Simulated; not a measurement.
Input

```yaml
crystal:
  lattice:
    - [3.1382162546, 0.0, 0.0]
    - [-1.5691081273, 2.7177749991, 0.0]
    - [0.0, 0.0, 10.2577523965]
  atoms:
    - { symbol: Ge, position: [0.0, 0.0, 0.0] }
    - { symbol: Ge, position: [0.0, 0.0, 0.5] }
    - { symbol: Ge, position: [0.3333333333, 0.6666666667, 0.25] }
    - { symbol: Ge, position: [0.6666666667, 0.3333333333, 0.75] }
hamiltonian:
  xc: pbe
  pseudopotentials:
    kind: paw
    paw:
      Ge: "pseudopotentials/Ge.paw"
basis:
  ecutwfc: 420
  fft_grid_basis: typed
kpoints:
  mp_grid: { grid: [16, 16, 5], shift: [0, 0, 0] }
magnetization:
  spin_polarized: false
scf:
  occupations: { method: fermi_dirac, width: 0.1 }
output:
  stress: true
```

Terminal output

```
Engine: dft, x86_64-unknown-linux-gnu
Pseudopotentials: kind: paw
Pseudopotential: Ge, paw, valence charge 14, recommended cutoff 420 eV (normal) 
Functional definition: PBE
  parameter kappa = 0.804
  parameter beta = 0.06672455060314922
  exchange = pbe_x(kappa = kappa, mu = beta*pi^2/3)
  correlation = pbe_c(beta = beta)
Crystal: 4 atoms, lattice volume = 87.488 Å³
Basis set: ecut = 420 eV, 1679 PW (Γ)
Bands: 32, of which v1, the nominal top of the filled ones, is band 28 counted from 1 (27 counted from 0)
Symmetry: 24 space group operations
Space group: P63/mmc (ITA 194), of the structure as read, at distance tolerance 4.4e-5 Å
k-points: 90 of 1280
Non-local potential: Ge, projectors of the file, l = 0: 2, l = 1: 2, l = 2: 3, l = 3: 1
PAW form: soft (Blöchl's): semilocal exchange-correlation on the pseudo side does not see the compensation charge
PAW one-centre angular grid: Ge, 590 points (default); XC on 64 Gauss nodes
Initial density: superposition of atomic densities (neutral atoms: chi_scale 0, normalization atom), corrected by the library's trained network
Initial wavefunctions: pseudopotential atomic-orbital guess
Functional: x = pbe(κ = 0.804, μ = 0.2195149727645171), c = pbe(β = 0.06672455060314922)
SCF iter   1: F=—  HF=-17178.441454 eV  |F-HF|=—  |Δ(HF+E_count)|=         —  Δρ=7.79e-4  dr2=8.19e-4  ethr=1.77e-3  ⟨swp⟩=5.7  Hψ=21894  notcnv=0  defer=4
automatic band count: the SCF goes on with 36 bands, as 32 were too few: the levels above may hold too much charge
SCF iter   2: F=—  HF=-17178.440434 eV  |F-HF|=—  |Δ(HF+E_count)|=   1.02e-3  Δρ=5.57e-4  dr2=3.66e-4  ethr=1.46e-6  ⟨swp⟩=2.0  Hψ=6013  notcnv=0  defer=4
SCF iter   3: F=—  HF=-17178.440392 eV  |F-HF|=—  |Δ(HF+E_count)|=   4.20e-5  Δρ=3.30e-4  dr2=1.74e-4  ethr=6.53e-7  ⟨swp⟩=2.0  Hψ=4825  notcnv=0  defer=4
SCF iter   4: F=—  HF=-17178.440404 eV  |F-HF|=—  |Δ(HF+E_count)|=   1.22e-5  Δρ=1.43e-4  dr2=2.70e-5  ethr=3.12e-7  ⟨swp⟩=2.9  Hψ=5731  notcnv=0  defer=4
SCF iter   5: F=—  HF=-17178.440401 eV  |F-HF|=—  |Δ(HF+E_count)|=   3.40e-6  Δρ=7.25e-5  dr2=2.94e-6  ethr=4.82e-8  ⟨swp⟩=2.5  Hψ=4396  notcnv=0  defer=4
SCF iter   6: F=—  HF=-17178.440399 eV  |F-HF|=—  |Δ(HF+E_count)|=   2.20e-6  Δρ=3.04e-5  dr2=4.55e-7  ethr=5.24e-9  ⟨swp⟩=2.0  Hψ=5393  notcnv=0  defer=4
SCF iter   7: F=-17178.440399 eV  HF=-17178.440399 eV  |F-HF|=3.05e-8  |Δ(HF+E_count)|=   3.16e-7  Δρ=5.78e-6  dr2=1.06e-8  ethr=1.79e-10  ⟨swp⟩=2.0  Hψ=11788  notcnv=0
SCF 1 converged in 7 iterations: F = -17178.440399 eV  dr2 = 1.06e-8
SCF converged after 7 iterations
Free energy (F): -17178.440399 eV
Harris-Foulkes:  -17178.440399 eV  (|F-HF|=3.05e-8)
Internal energy: -17178.367811 eV  (E = F + TS)
E sigma→0 (E₀):  -17178.404105 eV
Entropy (-TS):   -0.072587 eV (-18.147 meV/atom)
Fermi energy:    9.047040 eV
--- Per-component energies (eV) ---
  E_band       = -561.151928
  E_kinetic    = 433.478901
  E_local      = -8977.433235  (includes V_loc(G=0)·N_el)
  E_nonlocal   = 1656.477810
  E_hartree    = 3899.099801
  E_xc         = -298.902977
  E_vxc        = -253.189202  (∫ρ·V_xc dr)
  E_paw        = -8061.480462  (= ΣΔE_a)
  E_vpaw       = -1218.697841  (= ΣTr[D̂ρ^β])
  E_aug_tail   = 0.001110  (compensation charges beyond the density's cutoff)
  E_ewald      = -5829.608759
  E_smearing   = -0.072587  (= −TS)
  E_closure    = -0.000000  (closes the sum)
  Σ components = -17178.440399   (vs F -17178.440399, Δ=0.00e0)
--- Stress (GPa, compression-positive) ---
       -5.842012       0.000000       0.000000
       -0.000000      -5.842012      -0.000000
        0.000000      -0.000000      -5.051275
  P = ⅓ Tr σ = -5.5784 GPa (-55.784 kbar)
```

The PBE equation of state behind this (4 atoms in its input) needed 21 s of wall time on one thread (processor not recorded). The program was a development build.
